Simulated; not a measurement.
BeZn2Te3 (Cmc2_1) at 2 levels of theory

One geometry, relaxed with PBE; plane waves with PAW potentials, scalar-relativistic. No spin polarisation. Gaps are the least over mesh and band path; pressure is positive in compression.

```
Be Zn Te
1.0
     6.34704   -3.66707    0.00000
     6.34704    3.66707    0.00000
     0.00000    0.00000    6.96328
Be Zn Te
2 4 6
Direct
  0.84033 0.15967 0.00156
  0.15967 0.84033 0.50156
  0.16755 0.50595 0.99876
  0.49405 0.83245 0.99876
  0.50595 0.16755 0.49876
  0.83245 0.49405 0.49876
  0.14699 0.85301 0.14458
  0.52063 0.16567 0.11567
  0.83433 0.47937 0.11567
  0.85301 0.14699 0.64458
  0.16567 0.52063 0.61567
  0.47937 0.83433 0.61567
```

```json
{"level": "PBE", "cutoff (eV)": "420", "k mesh": "4×4×4", "gap (eV)": "1.75", "pressure (GPa)": "0.0"}
```

Task: What comes out on the same cell with PBEsol?

Result:
| level | cutoff (eV) | k mesh | gap (eV) | pressure (GPa) |
| --- | --- | --- | --- | --- |
| PBEsol | 420 | 4×4×4 | 1.68 | -2.3 |

Spin-orbit coupling matters for the bands of heavy elements and is left out.

The cell was found from a proposed guess, not taken from experiment.

Wall time of the runs with 12 atoms in the input, where recorded: PBE cell relaxation (2 runs), 3.4 to 5.6 min each; PBE single point, 13 min; PBEsol single point, 13 min. They ran on one thread of Intel Xeon at 2.5 GHz (Skylake/Cascade Lake). Each time covers all that its run computed. The hosts were shared, and the program was a development build.
